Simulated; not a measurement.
Does a hole trap itself on S in RbLuS2?

Level of theory: PBE+U (S 5.5 eV), collinear spin, scalar-relativistic; plane waves to 420 eV (PAW set soft_2), k-mesh 2×2×2.

The relaxed host crystal (Kohn–Sham gap 3.67 eV):

```yaml
crystal:
  lattice:
    - [2.03104, 1.17262, 7.62487]
    - [-2.03104, 1.17262, 7.62487]
    - [0.00000, -2.34525, 7.62487]
  atoms:
    - { symbol: Rb, position: [0.50000, 0.50000, 0.50000] }
    - { symbol: Lu, position: [0.00000, 0.00000, 0.00000] }
    - { symbol: S, position: [0.27030, 0.27030, 0.27030] }
    - { symbol: S, position: [0.72970, 0.72970, 0.72970] }
```

One electron is taken from a supercell of 28 atoms over a uniform background. One run starts the hole on one S atom with its shell distorted, the others start it spread over all S atoms.

Question: Does it trap?

Answer: 

```
                       start  energy over the spread, relaxed state (eV)  moment on the S atom (μB)  largest moment elsewhere (μB)  mean distance to its nearest Lu (Å; 2.753 in the host)
on one atom, shell distorted                                       -0.69                       0.71                           0.02                                                   2.922
       spread, atoms relaxed                                        0.00                       0.00                           0.00                                                   2.749
          spread, atoms held                                        0.00                       0.00                           0.00                                                   2.753
```

The hole stays on the atom (moment 0.71 μB), and this state lies 0.69 eV below the spread one. So it traps itself at this level of theory. The shell widens by 0.17 Å, as it does where an atom and its neighbours attract each other less.

Relaxed cell with the trapped carrier:

```
trapped
1.0
     4.0621    4.6905    7.6249
    -6.0931    1.1726    7.6249
     2.0310   -5.8631    7.6249
Rb Lu S
7 7 14
Direct
  0.4995 0.4999 0.4996
  0.6460 0.7851 0.0698
  0.7848 0.0699 0.6460
  0.9167 0.3638 0.2171
  0.0696 0.6462 0.7850
  0.2168 0.9170 0.3638
  0.3639 0.2170 0.9164
  0.9999 0.9999 0.0000
  0.1314 0.2857 0.5927
  0.2855 0.5922 0.1321
  0.4303 0.8596 0.7091
  0.5923 0.1321 0.2853
  0.7090 0.4308 0.8595
  0.8593 0.7093 0.4305
  0.2720 0.2723 0.2715
  0.4105 0.5595 0.8414
  0.5593 0.8415 0.4105
  0.6995 0.1269 0.9864
  0.8411 0.4107 0.5595
  0.9865 0.6996 0.1267
  0.1264 0.9866 0.6996
  0.7290 0.7294 0.7292
  0.8806 0.0117 0.3029
  0.0115 0.3030 0.8809
  0.1612 0.5791 0.4411
  0.3029 0.8809 0.0115
  0.4406 0.1617 0.5787
  0.5793 0.4413 0.1613
```

Caveats: the spread carrier fills a band of a small cell, which overstates trapping; the result hangs on the U chosen (S p shell); only this site and start were tried; the spread state lost its moment, which can raise its energy.

Run times: 7 of the runs behind this needed 3.6 s to 5.9 min of wall time each (median 27 s), on 8 threads of Arm Neoverse V2. For example: PBE+U cell relaxation (4 atoms), 6.9 s; PBE+U single point (2 runs, 28 atoms), 11 to 27 s each; PBE phonon run, 74 s; PBE+U relaxation (2 runs, 28 atoms), 50 s to 5.9 min each. Launch command: `dft run input.yaml --threads 8 --pin off --max-ram 14336MiB --backend cpu --events-out ev --progress --plain --runs-dir out`. The times give a sense of scale, and aren't a controlled comparison. The machines were shared, so the times are rough. The program was a development build.
